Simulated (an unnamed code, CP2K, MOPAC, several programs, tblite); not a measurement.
Energy against volume for ZnSnP₂, ordered on the zincblende lattice (P-4m2) with 8 atoms a cell, at fixed shape and fractional coordinates, computed by several methods (PBE and r2SCAN, where shown, with plane waves in the unnamed code); the cell shown is that of r2SCAN. With free coordinates or axes held, a curve is too stiff, and on another method's shape its minimum isn't the method's own volume. Space group P-4m2 (No. 115), tetragonal; conventional cell a = 4.051 Å, c = 11.210 Å, 23.00 Å³ an atom. Zn has 4 P at 2.33–2.45 Å; P has 4 Zn at 2.33 Å; P has 2 Zn at 2.45 Å and 2 Sn at 2.49 Å; Sn has 4 P at 2.49–2.59 Å; P has 4 Sn at 2.59 Å. Spin-unpolarised throughout. Whether this structure exists isn't addressed. Energies count from each curve's lowest point; fits are third-order Birch-Murnaghan.

```
Zn P Sn
1.0
     4.05142    0.00000    0.00000
     0.00000    4.05142    0.00000
     0.00000    0.00000   11.20971
Zn P Sn
2 4 2
Direct
  0.50000 0.00000 0.89771
  0.00000 0.50000 0.10229
  0.50000 0.50000 0.00000
  0.00000 0.00000 0.22550
  0.50000 0.50000 0.50000
  0.00000 0.00000 0.77450
  0.50000 0.00000 0.35534
  0.00000 0.50000 0.64466
```

PM7 (MOPAC), on the shape of the cell shown, as a cluster of 32 atoms at the zone centre:
```csv
V (Å³/atom),E (meV/atom)
20.240,162.43
21.620,38.93
22.999,0.00
24.379,27.29
25.759,100.10
```
The points scatter about a smooth fit, so no fit is quoted.

GFN1-xTB (tblite), on the shape of the cell shown, as a cluster of 32 atoms at the zone centre:
```
V (Å³/atom)  E (meV/atom)
     20.240        320.69
     21.620        169.89
     22.999         75.34
     24.379         21.66
     25.759          0.00
```
The lowest point is an end point, so the minimum isn't bracketed.

light PBE (260 eV, its own mesh), on the shape of the cell shown:
```tsv
V (Å³/atom)	E (meV/atom)
21.160	114.65
22.079	60.11
22.999	24.84
23.919	6.77
24.839	0.00
25.759	16.19
```
The points scatter about a smooth fit, as a low cutoff and a light mesh can make them, so no fit is quoted.

PBE/DZVP (CP2K), on the shape of the cell shown:
```tsv
V (Å³/atom)	E (meV/atom)
20.240	150.52
21.620	53.14
22.999	7.68
24.379	0.00
25.759	19.95
```
V₀ = 24.01 Å³ an atom and B₀ = 60 GPa.

PBE, on the shape of its own relaxed cell:

| V (Å³/atom) | E (meV/atom) |
| --- | --- |
| 22.272 | 17.97 |
| 22.983 | 4.26 |
| 23.694 | 0.00 |
| 24.405 | 3.83 |
| 25.116 | 14.54 |

V₀ = 23.69 Å³ an atom and B₀ = 61 GPa.

Wall time of the runs, where recorded: PBE single point in the unnamed code (11 runs, 8 atoms), 1.1 to 12 s each on 2 threads. They ran on Arm Neoverse V2. The times give a sense of scale. The hosts were shared, so the times are rough. The unnamed code was a development build.
